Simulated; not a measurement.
ZnCd3Te4: competing structures

The calculation used DFT PBE, scalar-relativistic, plane waves, PAW. All cells share a 420 eV cutoff and Γ-centred k meshes spaced at most about 0.3 Å⁻¹ (about 0.25 or finer for metals, 2π included). No spin polarisation.

The zero of energy is the elements' standard structures at the same level; no fitted shifts are applied.

All energies are static (0 K, no zero-point motion). The comparison covers the computed candidates alone. These runs have no spin–orbit coupling, which can matter for Te. Kohn–Sham gaps at this level usually fall short of measured ones. The missing spin–orbit coupling can work the other way here. The reference form of Te is held partly by dispersion forces, which this level lacks.

Invented guesses were relaxed alike, and ends that match in structure were merged. ΔE counts from the first row. Coordination counts Te atoms around Cd and Zn (those within 1.25 times the shortest such distance or 1.15 times the sum of covalent radii; a plus sign parts nearer from farther groups; a slash parts the counts of unlike sites). The ends were matched against large subsets of the Crystallography Open Database and the Materials Project, so a missing match doesn't prove that a structure is unreported.

```
#                            reached from  type and space group  atoms  Å³/atom      coordination  ΔE (meV/atom)  gap on mesh (eV)  in databases                                                checks
1  Zn and Cd ordered on zinc blende sites       P-43m (No. 215)      8     34.4        Zn 4, Cd 4              0              0.67      no match  no imaginary mode at Γ (other wave vectors untested)
2  Zn and Cd ordered on zinc blende sites       P-4m2 (No. 115)      8     34.5        Zn 4, Cd 4              2              0.64      no match                                                     -
3    Zn and Cd ordered on rock salt sites         Cmmm (No. 65)      8     28.3  Zn 2+4, Cd 4+2/6            200              0.00      no match                                                     -
4    Zn and Cd ordered on rock salt sites      P4/mmm (No. 123)      8     27.7        Zn 6, Cd 6            217              0.00      no match                                                     -
```

The first two are tied within the noise. The first: Space group P-43m (No. 215), cubic, a = 6.507 Å. Around Zn lie 4 Te at 2.70 Å; Cd has 4 Te at 2.86 Å; Te has 1 Zn at 2.70 Å and 3 Cd at 2.86 Å. Its energy over the elements is −0.458 eV/atom. Whether it is stable depends on the other phases of the system, which aren't compared here. An observed structure of this formula, if there is one, may be missing.

```
Zn Cd Te
1.0
     6.50740    0.00000    0.00000
     0.00000    6.50740    0.00000
     0.00000    0.00000    6.50740
Zn Cd Te
1 3 4
Direct
  0.00000 0.00000 0.00000
  0.00000 0.50000 0.50000
  0.50000 0.00000 0.50000
  0.50000 0.50000 0.00000
  0.76033 0.76033 0.23967
  0.76033 0.23967 0.76033
  0.23967 0.76033 0.76033
  0.23967 0.23967 0.23967
```

The second: Space group P-4m2 (No. 115), tetragonal, a = 4.596 Å, c = 13.060 Å. Zn is surrounded by 4 Te at 2.72 Å; around Cd on a site of symmetry 2mm lie 4 Te at 2.85–2.86 Å; around Cd on a site of symmetry -4m2 lie 4 Te at 2.85 Å; Te on its first site has 4 Cd at 2.85 Å; 1 more site not described. Counting Te atoms around Cd and Zn, the first and the second both have Zn 4, Cd 4. Shaken at random and relaxed again, row 1 came back. Cells without such a test can be saddle points.

```yaml
crystal:
  lattice:
    - [4.59589, 0.00000, 0.00000]
    - [0.00000, 4.59589, 0.00000]
    - [0.00000, 0.00000, 13.06046]
  atoms:
    - { symbol: Zn, position: [0.00000, 0.00000, 0.00000] }
    - { symbol: Cd, position: [0.50000, 0.50000, 0.75896] }
    - { symbol: Cd, position: [0.00000, 0.00000, 0.50000] }
    - { symbol: Cd, position: [0.50000, 0.50000, 0.24105] }
    - { symbol: Te, position: [0.50000, 0.00000, 0.62949] }
    - { symbol: Te, position: [0.00000, 0.50000, 0.37051] }
    - { symbol: Te, position: [0.50000, 0.00000, 0.11099] }
    - { symbol: Te, position: [0.00000, 0.50000, 0.88901] }
```
